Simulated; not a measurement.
MgZnO2, ordered on the zincblende lattice (P-4m2) with 4 atoms a cell, relaxed with r2SCAN, was run under altered settings. All numbers are computed, without spin polarisation but where a row says otherwise.

```xyz
4
Lattice="3.2402 0.0000 0.0000 0.0000 3.2402 0.0000 0.0000 0.0000 4.4965" Properties=species:S:1:pos:R:3 pbc="T T T"
Mg    0.0000    0.0000    0.0000
O     0.0000    1.6201    1.1105
Zn    1.6201    1.6201    2.2482
O     1.6201    0.0000    3.3860
```

The base run's other keys:
```yaml
kpoints:
  mp_grid: { grid: [4, 4, 4] }
hamiltonian:
  xc: hse06
scf:
  occupations: { method: fixed }
  n_extra_bands: 5
```

It takes 15 iterations with 919 plane waves at 420 eV and 18 k points, and leaves a mean stress of +0.84 GPa. The gap over this mesh is 3.701 eV.

Outcomes, with energy and stress as changes against the base:

| setting | outcome | ΔF (meV/atom) | Δ mean stress (GPa) | gap on the mesh (eV) | iterations |
| --- | --- | --- | --- | --- | --- |
| PBE hybrid, exx coeff 0.1, omega 0.1 1/Å | converged | – | +2.3 | 2.801 | 12 |
| PBE hybrid, exx coeff 0.2, omega 0.1 1/Å | converged | – | +0.7 | 3.625 | 15 |
| scf.occupations: gaussian 0.2 | converged | 0.0 | 0.0 | 3.701 | 15 |
| kpoints.mp_grid.grid: [2, 2, 2] | converged | +97 | +0.9 | 3.757 | 16 |

A dash marks a value that wasn't obtained or can't be compared. Stress is positive in compression.

- PBE hybrid, exx coeff 0.1, omega 0.1 1/Å. That is 10 % exact exchange, screened with ω = 0.1 1/Å, against HSE06's 25 % screened at 0.208 1/Å. The mean stress moves by +2.3 GPa and the gap on the mesh by -0.901 eV (to 2.801). Totals of different functionals aren't comparable. The program warns that on this mesh the truncation of the exchange isn't bounded, so part of the change can be an error of the mesh.
- PBE hybrid, exx coeff 0.2, omega 0.1 1/Å. That is 20 % exact exchange, screened with ω = 0.1 1/Å, against HSE06's 25 % screened at 0.208 1/Å. The mean stress moves by +0.7 GPa and the gap on the mesh by -0.077 eV (to 3.625). Totals of different functionals aren't comparable. The program warns that on this mesh the truncation of the exchange isn't bounded, so part of the change can be an error of the mesh.
- kpoints.mp_grid.grid: [2, 2, 2]. The free energy moves by +97 meV an atom, the mean stress by +0.9 GPa (single components by up to 2.2) and the gap on the mesh by +0.055 eV (to 3.757). The mesh is too coarse.

Within 1 meV an atom, 0.1 GPa and 0.005 eV of the base stay: scf.occupations: gaussian 0.2.

The stress of a hybrid is loosely converged in these runs.

The meshes of the hybrids are coarse, so their gaps aren't converged to the digits shown.

Time and hardware: 5 timed runs behind this (inputs of 4 atoms) took 5.4 to 18 s of wall time each (median 18 s), on 4 threads (processor not recorded). Among them: HSE06 single point, 18 s. Launch command: `dft run input.yaml --threads 4 --pin off --max-ram 3686MiB --backend cpu --events-out ev --progress --plain --runs-dir out`. The program was a development build.
